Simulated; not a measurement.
Computed with DFT PBE, scalar-relativistic, plane waves, PAW. Settings: cutoff 420 eV, Γ-centred meshes spaced at most about 0.3 Å⁻¹, and about 0.25 Å⁻¹ or finer for metals (2π included), Gaussian smearing. No spin polarisation.

Each guess is relaxed in cell and atoms at zero pressure, on a coarse mesh first where it starts far from rest and then on a converged one. The steps can't lower the symmetry of the start, but it can rise. Energies are static (0 K, no zero-point motion).

Two unrelaxed guesses for Y3NbO:

A.

```
Y Nb O
1.0
     4.71508    0.00000    0.00000
     0.00000    4.71508    0.00000
     0.00000    0.00000    4.71508
Y Nb O
3 1 1
Direct
  0.50000 0.50000 0.00000
  0.50000 0.00000 0.50000
  0.00000 0.50000 0.50000
  0.00000 0.00000 0.00000
  0.50000 0.50000 0.50000
```

B.

```
Y Nb O
1.0
     5.46929    0.00000    0.00000
    -2.73464    4.73654    0.00000
     0.00000    0.00000    4.19948
Y Nb O
3 1 1
Direct
  0.50000 0.00000 0.50000
  0.00000 0.50000 0.50000
  0.50000 0.50000 0.50000
  0.00000 0.00000 0.50000
  0.00000 0.00000 0.00000
```

Task: Which guess leads to the lower structure, and by how much?

Result: A ends lower, by 0.95 eV/atom. A: Pm-3m at 21.0 Å³/atom → Pm-3m (antiperovskite type) at 21.6 Å³/atom; B: P6/mmm at 21.8 Å³/atom → P6/mmm at 29.4 Å³/atom. Counting Nb or Y atoms around O (for each partner element, those within 1.25 times its shortest distance or 1.15 times the sum of covalent radii, where it is the nearest in units of that sum or under 1.3), the end of A has O 6 and the end of B has O 2. End of A. Conventional cell: a = 4.761 Å. Y has 2 O at 2.38 Å, 4 Nb at 3.37 Å and 8 Y at 3.37 Å; Nb is surrounded by 12 Y at 3.37 Å; around O lie 6 Y at 2.38 Å. End of B. Conventional cell: a = 6.651 Å, c = 3.835 Å. Y is surrounded by 4 Y at 3.33 Å, 2 Nb at 3.33 Å, 2 Y at 3.84 Å and 4 O at 3.84 Å; Nb is surrounded by 2 O at 1.92 Å, 6 Y at 3.33 Å and 2 Nb at 3.84 Å; O is surrounded by 2 Nb at 1.92 Å, 2 O at 3.84 Å and 12 Y at 3.84 Å.

Cells without such a test can be saddle points. Shaken at random and relaxed again, the end of A came back. A magnetic state wasn't ruled out in cells without spin, among them Pm-3m, P6/mmm.
